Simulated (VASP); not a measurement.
Wanted: the native input for a VASP 6.6.1 run.

```
Task                   : relaxation of the atoms
Functional             : PBE
Potentials or basis    : VASP PAW PBE potentials, release 64 (O)
Cutoff                 : 520 eV
k mesh                 : 1 × 1 × 1
Occupations            : fermi-dirac, width 0.05 eV
Spin                   : collinear spin, ferromagnetic start
Starting moments       : [0.5, 0.5] μB
Further INCAR settings : ALGO = Fast; EDIFF = 1e-07; IBRION = 2; EDIFFG = -0.01; NSW = 40
```

The structure of O2 lies in POSCAR:

```
O
1.0
    8.0000000000      0.0000000000      0.0000000000
    0.0000000000      8.1000000000      0.0000000000
    0.0000000000      0.0000000000      8.2000000000
O
2
Direct
    0.5000000000      0.5000000000      0.4250000000
    0.5000000000      0.5000000000      0.5750000000
```

One way to write it, as run:

INCAR

```
PREC = Accurate
ENCUT = 520
EDIFF = 1E-7
ISMEAR = -1
SIGMA = 0.05
LREAL = False
LASPH = True
NELM = 100
ALGO = Fast
ISIF = 2
LWAVE = False
LCHARG = False
ISPIN = 2
MAGMOM = 0.5 0.5
LORBIT = 11
GGA = PE
IBRION = 2
NSW = 40
EDIFFG = -0.01
```

KPOINTS

```
regular mesh
0
Gamma
  1 1 1
```

Potentials or basis: VASP PAW PBE potentials, release 64 (O).

Command:

```sh
$ cat potpaw_PBE.64/O/POTCAR > POTCAR
$ mpirun -np 1 vasp_std > vasp.out
```

It gave:

```json
{
 "Energy gained by relaxing": "0.2 meV/atom",
 "Ionic steps": "3",
 "Gap between the frontier levels": "2.30 eV",
 "Net moment": "2.00 μB per cell",
 "Site moments": "O +0.81 μB",
 "Valence electrons inside the program's atomic spheres": "O 4.89"
}
```

Caveat: the standard files for N, O and F lose accuracy on very short bonds.

Run time: 2.8 min on 1 thread of AMD EPYC 7R43 64-Core Processor (Zen 3), with other jobs on the host, peak memory 0.62 GiB.
